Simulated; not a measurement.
Theory: DFT PBE, scalar-relativistic, plane waves, PAW. Settings: cutoff 420 eV, Γ-centred meshes spaced at most about 0.3 Å⁻¹ (2π included), Gaussian smearing. No spin polarisation.

Each guess is relaxed in cell and atoms at zero pressure, on a coarse mesh first where it starts far from rest and then on a converged one. The steps can't lower the symmetry of the start, but it can rise. Energies are static (0 K, no zero-point motion).

Two unrelaxed guesses for AlB3P4:

Guess 1.

```cif
data_structure
_symmetry_space_group_name_H-M 'P-4m2'
_symmetry_Int_Tables_number 115
_cell_length_a 3.4771
_cell_length_b 3.4771
_cell_length_c 9.8348
_cell_angle_alpha 90.000
_cell_angle_beta 90.000
_cell_angle_gamma 90.000
_cell_volume 118.91
loop_
_atom_site_label
_atom_site_type_symbol
_atom_site_symmetry_multiplicity
_atom_site_Wyckoff_symbol
_atom_site_fract_x
_atom_site_fract_y
_atom_site_fract_z
_atom_site_occupancy
Al1 Al 1 a 0.00000 0.00000 0.00000 1
B1 B 2 f 0.50000 0.50000 0.75000 1
B2 B 1 d 0.00000 0.00000 0.50000 1
P1 P 2 g 0.50000 0.00000 0.62500 1
P2 P 2 g 0.50000 0.00000 0.12500 1
```

Guess 2.

```cif
data_structure
_symmetry_space_group_name_H-M 'P-43m'
_symmetry_Int_Tables_number 215
_cell_length_a 4.9174
_cell_length_b 4.9174
_cell_length_c 4.9174
_cell_angle_alpha 90.000
_cell_angle_beta 90.000
_cell_angle_gamma 90.000
_cell_volume 118.91
loop_
_atom_site_label
_atom_site_type_symbol
_atom_site_symmetry_multiplicity
_atom_site_Wyckoff_symbol
_atom_site_fract_x
_atom_site_fract_y
_atom_site_fract_z
_atom_site_occupancy
Al1 Al 1 b 0.50000 0.50000 0.50000 1
B1 B 3 d 0.00000 0.00000 0.50000 1
P1 P 4 e 0.25000 0.25000 0.25000 1
```

Question: Which guess leads to the lower structure, and by how much?

Answer: Guess 1 ends lower, by 83 meV/atom. Guess 1: P-4m2 at 14.9 Å³/atom → P-4m2 at 13.8 Å³/atom; Guess 2: P-43m at 14.9 Å³/atom → P-43m at 14.0 Å³/atom. Counting P atoms around Al and B (those within 1.25 times the shortest such distance or 1.15 times the sum of covalent radii), the end of guess 1 and the end of guess 2 both have Al 4, B 4. End of guess 1. Conventional cell: a = 3.345 Å, c = 9.837 Å. Al is surrounded by 4 P at 2.30 Å; around B on a site of symmetry 2mm lie 4 P at 2.00–2.01 Å; P on its first site is surrounded by 2 B at 2.00 Å and 2 Al at 2.30 Å; 2 more sites not described. End of guess 2. Conventional cell: a = 4.815 Å. Al is surrounded by 4 P at 2.24 Å; B is surrounded by 4 P at 2.04 Å; P has 3 B at 2.04 Å and 1 Al at 2.24 Å.

Ends held by symmetry can be saddle points.
